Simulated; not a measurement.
## Kick test of a cell of PdS2

The cell was found from a structure generator's guess, not taken from experiment.

Computed with DFT PBE, scalar-relativistic, plane waves, PAW. Settings: cutoff 420 eV, Γ-centred mesh 12×12×1 on the computed 3-atom cell, Gaussian smearing of 0.02 eV; no spin polarisation.

The cell below (3 atoms, layer group p-3m1 (No. 72)) is relaxed within its symmetry. Only a and b repeat, and vacuum parts the sheet from its images along c.

```cif
data_structure
_symmetry_space_group_name_H-M 'P 1'
_symmetry_Int_Tables_number 1
_cell_length_a 3.5525
_cell_length_b 3.5525
_cell_length_c 29.5995
_cell_angle_alpha 90.000
_cell_angle_beta 90.000
_cell_angle_gamma 120.000
_cell_volume 323.51
loop_
_atom_site_label
_atom_site_type_symbol
_atom_site_fract_x
_atom_site_fract_y
_atom_site_fract_z
_atom_site_occupancy
Pd1 Pd 0.00000 0.00000 0.28717 1
S1 S 0.33333 0.66667 0.24525 1
S2 S 0.66667 0.33333 0.32909 1
```

For the test a repeat of it with 6 atoms (edges 7.11, 3.55 Å) was strained at random (σ = 1.5 % a component), the atoms were moved at random (σ = 0.05 Å), and all was relaxed again on a coarse 4×4×1 mesh (in the run’s order of axes) with 0.10 eV smearing, with no symmetry imposed.

Question: Does it come back?

Answer: It returns, within 1 meV/atom of the unmoved cell on that mesh and with the same symmetry when read at 0.1 Å (C2/m at 0.01 Å, so small strains and shifts remain). No instability shows in this cell; modes of other wave vectors, which need another repeat, aren't tested.

Wall time of the runs, where recorded: PBE single point (6 atoms), 16 s; PBE cell relaxation (2 runs, 3 to 6 atoms), 34 s to 2.1 min each. They ran on one thread of Intel Xeon Platinum 8488C (Sapphire Rapids). Launch command: `dft run input.yaml --threads 1 --pin off --max-ram 2048MiB --backend cpu --events-out ev --progress --plain --runs-dir out`. The times give a sense of scale, and aren't a controlled comparison. The hosts were shared, so the times are rough. The program was a development build.
